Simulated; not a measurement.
LuP in the zincblende structure was relaxed with 5 functionals in a plane-wave code, cell and atoms free, the symmetry of the start kept (meshes: PBE 6×6×6, r2SCAN 6×6×6, PBEsol 6×6×6, LDA 6×6×6, HSE06 4×4×4). Computed, not measured; no magnetism was allowed, and whether the structure is a known phase isn't checked.

The PBE result:
```cif
data_structure
_symmetry_space_group_name_H-M 'P 1'
_symmetry_Int_Tables_number 1
_cell_length_a 4.3567
_cell_length_b 4.3567
_cell_length_c 4.3567
_cell_angle_alpha 60.000
_cell_angle_beta 60.000
_cell_angle_gamma 60.000
_cell_volume 58.47
loop_
_atom_site_label
_atom_site_type_symbol
_atom_site_fract_x
_atom_site_fract_y
_atom_site_fract_z
_atom_site_occupancy
Lu1 Lu 0.00000 0.00000 0.00000 1
P1 P 0.25000 0.25000 0.25000 1
```

Space group F-43m (No. 216), cubic; conventional cell a = 6.161 Å, 29.24 Å³ an atom. Lu has 4 P at 2.67 Å; P has 4 Lu at 2.67 Å.

Problem. How does the cell change with r2SCAN?

Solution. a = 6.137 Å; the volume differs by -1.2 % from PBE's. Lu has 4 P at 2.66 Å; P has 4 Lu at 2.66 Å.

Problem. How does the cell change with LDA?

Solution. a = 6.027 Å; the volume differs by -6.4 % from PBE's. Around Lu lie 4 P at 2.61 Å; around P lie 4 Lu at 2.61 Å.

Problem. Held at the r2SCAN cell, what mean stress do LDA and PBE find, and does its sign point to their own minimum?

Solution. Yes. LDA -3.26 GPa, and its relaxed volume is -5.3 % from r2SCAN's; PBE +0.68 GPa, and its relaxed volume is +1.2 % from r2SCAN's. Compression counts positive, so a positive stress asks for a larger cell.

Wall-clock times with 2 atoms in the input: LDA single point, 2.3 s; PBE band structure, 3.2 s; PBEsol relaxation, 9.6 s; LDA relaxation, 11 s; r2SCAN relaxation, 16 s; PBE relaxation, 16 s; HSE06 relaxation, 77 s. They ran on 2 threads (processor not recorded). Launch command: `dft run input.yaml --threads 2 --pin off --max-ram 2211MiB --backend cpu --events-out ev --progress --plain --runs-dir out`. This isn't a like-for-like benchmark. The program was a development build.
